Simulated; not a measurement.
Free-standing sheet of SiSeS (a trial structure of the 1T type), cell area 9.864 Å²:

```xyz
3
Lattice="3.3749 0.0000 0.0000 -1.6875 2.9228 0.0000 0.0000 0.0000 32.0000" Properties=species:S:1:pos:R:3 pbc="T T F"
Si    0.0000    0.0000   16.0512
S     0.0000    1.9485   17.3546
Se    1.6875    0.9743   14.5942
```

The calculation used an electronic-structure code, DFT PBE+D3(BJ), scalar-relativistic, plane waves, PAW. Plane waves to 420 eV, a k mesh through Γ of 9×9×1 on the computed 3-atom cell and Gaussian smearing (0.02 eV); no spin polarisation. The sheet is isolated along c (Coulomb cut-off).

In an external field along +c, atoms held, its energy changes by -1.656 meV a cell at +0.2 V/Å and by -8.903 meV at −0.2 V/Å.

(1) What dipole and polarisability along c does the sheet have?

(2) What thickness does that polarisability stand for?

(3) Predict the energy change at +0.35 V/Å.

Results:

(1) ΔE = −pF − αF²/2. The odd part gives p = −[ΔE(+F) − ΔE(−F)]/(2F) = -0.0181 e·Å a cell (-0.087 D; the two faces differ). The even part gives α = −[ΔE(+F) + ΔE(−F)]/F² = 0.2640 e·Å²/V.

(2) α/(ε0·A) = 0.2640 × 180.95/9.864 = 4.84 Å. For a slab of thickness t and dielectric constant ε this equals t(1 − 1/ε), so it is the thickness over which the sheet would screen the field wholly.

(3) −p·0.35 − α·0.35²/2 = -9.83 meV; the calculation gives -9.84 meV, so the response is still linear.

Wall times with 3 atoms in the input: PBE+D3(BJ) single point (3 runs), 16 s each; PBE+D3(BJ) cell relaxation, 21 s. They ran on one thread (processor not recorded). The times give a sense of scale, and aren't a controlled comparison. The program was a development build.
